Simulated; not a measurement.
## A strain series on ZnBr2 (3R-MoS2 type): biaxial in x and y, z held

ZnBr2 (3R-MoS2 type), relaxed with r2SCAN+rVV10 in a PAW code, then strained (biaxial in x and y, z held; changes of length per length, axes as in the cell below) with the atoms relaxed again within the symmetry that is left. The symmetry is R3m (No. 160, trigonal); a = 3.628 Å, c = 19.642 Å in the conventional setting, 24.88 Å³ an atom. Around Zn lie 6 Br at 2.66 Å; around Br lie 3 Zn at 2.66 Å. All values are calculated for a non-magnetic cell, which may be hypothetical.

```xyz
3
Lattice="1.8140 1.0473 6.5474 -1.8140 1.0473 6.5474 0.0000 -2.0947 6.5474" Properties=species:S:1:pos:R:3 pbc="T T T"
Zn    0.0000    0.0000    0.0001
Br    0.0000    0.0000    8.1798
Br    0.0000    0.0000    4.9150
```

Gaps are the least over each mesh (PBE 8×8×8, r2SCAN 8×8×8 when unstrained) and the special points, which keep their unstrained names.

```csv
strain (%),"gap, PBE (eV)","gap, r2SCAN (eV)","edges, r2SCAN"
-5.96,2.145,2.606,T → L
-0.76,2.336,2.933,T → Γ
0.0,2.307,2.898,T → Γ
```

Question: Estimate the row for a strain of -3.67 %.

Answer:
```csv
strain (%),"gap, PBE (eV)","gap, r2SCAN (eV)","edges, r2SCAN"
-3.67,2.386,2.858,T → L
```

With r2SCAN the edges change from T → L (indirect) to T → Γ (indirect) between -3.67 and -0.76 %. With PBE the edges change from T → L (indirect) to T → Γ (indirect) between -3.67 and -0.76 %.

The runs are scalar-relativistic, without spin-orbit coupling.

Wall time of the runs with 3 atoms in the input: PBE single point (4 runs), 4.4 to 8.7 s each; r2SCAN single point (4 runs), 10 to 16 s each. They ran on 2 to 4 threads (processor not recorded). This isn't a like-for-like benchmark. The program was a development build.
